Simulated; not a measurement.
Theory: DFT PBE, scalar-relativistic, plane waves, PAW. Settings: cutoff 420 eV, Γ-centred meshes spaced at most about 0.3 Å⁻¹ (2π included), Gaussian smearing. No spin polarisation in the final relaxations.

All energies are static (0 K, no zero-point motion). All come from trial cells, and lower structures may exist.

Task: Order these relaxed structures of CdAgF3 by energy, lowest first, with the energy over the lowest of them.
1.

```
CELL_PARAMETERS angstrom
4.41835 0.00000 0.00000
-0.13483 4.47045 0.00000
-0.23261 -0.33855 4.46439
ATOMIC_POSITIONS crystal
Cd 0.99665 0.99469 0.99606
Ag 0.67412 0.45116 0.44366
F 0.48930 0.07297 0.07700
F 0.93974 0.49323 0.93448
F 0.95462 0.93352 0.49436
```

2.

```
CELL_PARAMETERS angstrom
3.09910 1.78927 2.66918
-3.09910 1.78927 2.66918
0.00000 -3.57854 2.66918
ATOMIC_POSITIONS crystal
Cd 0.99165 0.99165 0.99165
Ag 0.40724 0.40724 0.40724
F 0.02495 0.49679 0.02495
F 0.49679 0.02495 0.02495
F 0.02495 0.02495 0.49679
```

Result: 1 (0 meV/atom), 2 (23 meV/atom). Forms: 1 P1; 2 R3m. Counting F atoms around Ag and Cd (those within 1.25 times the shortest such distance or 1.15 times the sum of covalent radii, 1.27 where that leaves under three; the shortest distance is added where it exceeds 1.18 times the sum of covalent radii): cell 1 has Cd 6, Ag 5; cell 2 has Cd 6, Ag 3 from 2.5 Å.

Cells relaxed within their symmetry can be saddle points. The P1 cell of CdAgF3 came from shaking the R3m one. Some structure types and database cells were kept out of the candidates from the start, so a known form may be missing.

Run times: of two of the runs behind this (PBE cell relaxation; inputs of 5 atoms), the shorter needed 1.8 min of wall time and the longer 2.9 min, on one thread of Arm Neoverse N1. Launch command: `dft run input.yaml --threads 1 --pin off --max-ram 2560MiB --backend cpu --events-out ev --progress --plain --runs-dir out`. The hosts were shared, and the program was a development build.
